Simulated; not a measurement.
Input, command and steps of a relaxation.

```yaml
crystal:
  lattice:
    - [4.4412856825, 0.0, 0.0]
    - [0.0, 4.4412856825, 0.0]
    - [0.0, 0.0, 4.4412856825]
  atoms:
    - { symbol: Se, position: [0.0, 0.0, 0.0], spin: -0.16 }
    - { symbol: O, position: [0.5, 0.0, 0.0], spin: 0.76 }
    - { symbol: O, position: [0.0, 0.5, 0.0], spin: 0.76 }
    - { symbol: O, position: [0.0, 0.0, 0.5], spin: 0.76 }
basis:
  ecutwfc: 420
kpoints:
  mp_grid: { grid: [4, 4, 4] }
hamiltonian:
  xc: pbe
scf:
  occupations: { method: gaussian, width: 0.1 }
  lower_state_search: "off"
output:
  forces: true
  stress: true
  eigenvalues: true
  populations: true
magnetization:
  spin_polarized: true
relax:
  adjacent_minimum: "off"
  f_tol: 0.04
  max_steps: 70
  cell: { stress_tol: 0.4 }
```

```bash
dft run input.yaml --threads 1 --pin off --max-ram 2560MiB --backend cpu --events-out ev --progress --plain --runs-dir out
```

The calculation used DFT PBE, scalar-relativistic, plane waves, PAW.

Of 10 frames 10 are shown, positions in Å and forces in eV/Å; the SCF threshold varies from step to step. Steps run on the plane waves of an earlier cell, with a Pulay correction in the pressure. The basis is chosen afresh for the last frame, the zero of the energies, and at times for earlier ones too; energy and pressure step there, also at an unchanged geometry. Here that happened at step 8 (5 meV/atom, -0.6 GPa); the frames before carry an error of that size. The mark taken_back stands on steps that the optimiser undid.

```xyz
4
Lattice="4.4413 0.0000 0.0000 0.0000 4.4413 0.0000 0.0000 0.0000 4.4413" Properties=species:S:1:pos:R:3:forces:R:3 pbc="T T T" step=1 free_energy_over_end_meV_per_atom=720.41 pressure_GPa=-15.10
Se    0.0000    0.0000    0.0000    0.0000    0.0000    0.0000
O     2.2206    0.0000    0.0000    0.0000    0.0000    0.0000
O     0.0000    2.2206    0.0000    0.0000    0.0000    0.0000
O     0.0000    0.0000    2.2206    0.0000    0.0000    0.0000
4
Lattice="4.2248 0.0000 0.0000 0.0000 4.2248 0.0000 0.0000 0.0000 4.2248" Properties=species:S:1:pos:R:3:forces:R:3 pbc="T T T" step=2 free_energy_over_end_meV_per_atom=427.57 pressure_GPa=-14.54
Se    0.0000    0.0000    0.0000    0.0000    0.0000    0.0000
O     2.1124    0.0000    0.0000    0.0000    0.0000    0.0000
O     0.0000    2.1124    0.0000    0.0000    0.0000    0.0000
O     0.0000    0.0000    2.1124    0.0000    0.0000    0.0000
4
Lattice="4.0083 0.0000 0.0000 0.0000 4.0083 0.0000 0.0000 0.0000 4.0083" Properties=species:S:1:pos:R:3:forces:R:3 pbc="T T T" step=3 free_energy_over_end_meV_per_atom=188.87 pressure_GPa=-10.99
Se    0.0000    0.0000    0.0000    0.0000    0.0000    0.0000
O     2.0041    0.0000    0.0000    0.0000    0.0000    0.0000
O     0.0000    2.0041    0.0000    0.0000    0.0000    0.0000
O     0.0000    0.0000    2.0041    0.0000    0.0000    0.0000
4
Lattice="3.7917 0.0000 0.0000 0.0000 3.7917 0.0000 0.0000 0.0000 3.7917" Properties=species:S:1:pos:R:3:forces:R:3 pbc="T T T" step=4 free_energy_over_end_meV_per_atom=8.49 pressure_GPa=-5.60
Se    0.0000    0.0000    0.0000    0.0000    0.0000    0.0000
O     1.8959    0.0000    0.0000    0.0000    0.0000    0.0000
O     0.0000    1.8959    0.0000    0.0000    0.0000    0.0000
O     0.0000    0.0000    1.8959    0.0000    0.0000    0.0000
4
Lattice="3.6104 0.0000 0.0000 0.0000 3.6104 0.0000 0.0000 0.0000 3.6104" Properties=species:S:1:pos:R:3:forces:R:3 pbc="T T T" step=5 free_energy_over_end_meV_per_atom=25.22 pressure_GPa=8.00 taken_back
Se    0.0000    0.0000    0.0000    0.0000    0.0000    0.0000
O     1.8052    0.0000    0.0000    0.0000    0.0000    0.0000
O     0.0000    1.8052    0.0000    0.0000    0.0000    0.0000
O     0.0000    0.0000    1.8052    0.0000    0.0000    0.0000
4
Lattice="3.7127 0.0000 0.0000 0.0000 3.7127 0.0000 0.0000 0.0000 3.7127" Properties=species:S:1:pos:R:3:forces:R:3 pbc="T T T" step=6 free_energy_over_end_meV_per_atom=-4.81 pressure_GPa=2.14
Se    0.0000    0.0000    0.0000    0.0000    0.0000    0.0000
O     1.8564    0.0000    0.0000    0.0000    0.0000    0.0000
O     0.0000    1.8564    0.0000    0.0000    0.0000    0.0000
O     0.0000    0.0000    1.8564    0.0000    0.0000    0.0000
4
Lattice="3.7339 0.0000 0.0000 0.0000 3.7339 0.0000 0.0000 0.0000 3.7339" Properties=species:S:1:pos:R:3:forces:R:3 pbc="T T T" step=7 free_energy_over_end_meV_per_atom=-5.22 pressure_GPa=-0.17
Se    0.0000    0.0000    0.0000    0.0000    0.0000    0.0000
O     1.8669    0.0000    0.0000    0.0000    0.0000    0.0000
O     0.0000    1.8669    0.0000    0.0000    0.0000    0.0000
O     0.0000    0.0000    1.8669    0.0000    0.0000    0.0000
4
Lattice="3.7339 0.0000 0.0000 0.0000 3.7339 0.0000 0.0000 0.0000 3.7339" Properties=species:S:1:pos:R:3:forces:R:3 pbc="T T T" step=8 free_energy_over_end_meV_per_atom=0.09 pressure_GPa=-0.79
Se    0.0000    0.0000    0.0000    0.0000    0.0000    0.0000
O     1.8669    0.0000    0.0000    0.0000    0.0000    0.0000
O     0.0000    1.8669    0.0000    0.0000    0.0000    0.0000
O     0.0000    0.0000    1.8669    0.0000    0.0000    0.0000
4
Lattice="3.7266 0.0000 0.0000 0.0000 3.7266 0.0000 0.0000 0.0000 3.7266" Properties=species:S:1:pos:R:3:forces:R:3 pbc="T T T" step=9 free_energy_over_end_meV_per_atom=-0.43 pressure_GPa=0.04
Se    0.0000    0.0000    0.0000    0.0000    0.0000    0.0000
O     1.8633    0.0000    0.0000    0.0000    0.0000    0.0000
O     0.0000    1.8633    0.0000    0.0000    0.0000    0.0000
O     0.0000    0.0000    1.8633    0.0000    0.0000    0.0000
4
Lattice="3.7266 0.0000 0.0000 0.0000 3.7266 0.0000 0.0000 0.0000 3.7266" Properties=species:S:1:pos:R:3:forces:R:3 pbc="T T T" step=10 free_energy_over_end_meV_per_atom=0.00 pressure_GPa=0.00
Se    0.0000    0.0000    0.0000    0.0000    0.0000    0.0000
O     1.8633    0.0000    0.0000    0.0000    0.0000    0.0000
O     0.0000    1.8633    0.0000    0.0000    0.0000    0.0000
O     0.0000    0.0000    1.8633    0.0000    0.0000    0.0000
```

The start puts this composition into another compound's structure type, which needn't suit it. The cell shrinks from 21.9 to 12.9 Å³ an atom, so the end can be far from any stable crystal. At the end the space group is Pm-3m (tolerance 0.05 Å).

Time: 22 s on 1 thread of Intel(R) Xeon(R) 6975P-C (Granite Rapids), on a shared host, peak memory 0.39 GiB.

The k mesh is coarse.